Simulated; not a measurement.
The cell is Cd₂SeS as one 4-atom ordering (R-3m) on the rocksalt lattice; cell and atoms were relaxed with r2SCAN. It is trigonal, R-3m (No. 166); a = 3.939 Å, c = 19.296 Å in the conventional setting, 21.61 Å³ an atom. S is surrounded by 6 Cd at 2.75 Å; Se is surrounded by 6 Cd at 2.82 Å; Cd is surrounded by 3 S at 2.75 Å and 3 Se at 2.82 Å.

The questions ask for values computed with a plane-wave code on this geometry. Non-magnetic throughout. Whether this structure exists isn't addressed.

(1) What gap does r2SCAN give, and where are the band edges?

(2) How does the gap change from r2SCAN to PBE (8×8×8)?

(3) What does PBE+SOC give for the gap (8×8×8 mesh)?

(4) What do these levels agree on?

## Answers

(1) With r2SCAN the valence top lies at Γ and the conduction bottom at F, 0.24 eV higher; the smallest vertical gap, at F, is 0.36 eV.

(2) PBE gives no gap: the lowest nominally empty band dips 0.12 eV below the top of the last filled one (its bottom at S₂–F (0.90 of the way from S₂), the top at Γ), so the cell is a metal or semimetal at this level.

(3) With PBE+SOC the bands overlap by 0.18 eV (counted from 1, band 62 peaks at Γ and band 63 bottoms out at S₂–F (0.90 of the way from S₂)): no gap. Spin-orbit coupling itself accounts for -0.06 eV.

(4) The levels disagree on the kind of gap: indirect with r2SCAN; no gap with PBE, PBE+SOC.

Only the levels marked +SOC include spin-orbit coupling.

Timing: 5 timed runs behind this (inputs of 4 atoms) took 21 s to 2.2 min of wall time each (median 73 s), on 2 threads (processor not recorded). Of these: PBE band structure, 21 s; r2SCAN single point, 32 s; PBE relaxation, 84 s; r2SCAN relaxation, 2.2 min. The times give a sense of scale, and aren't a controlled comparison. The program was a development build.
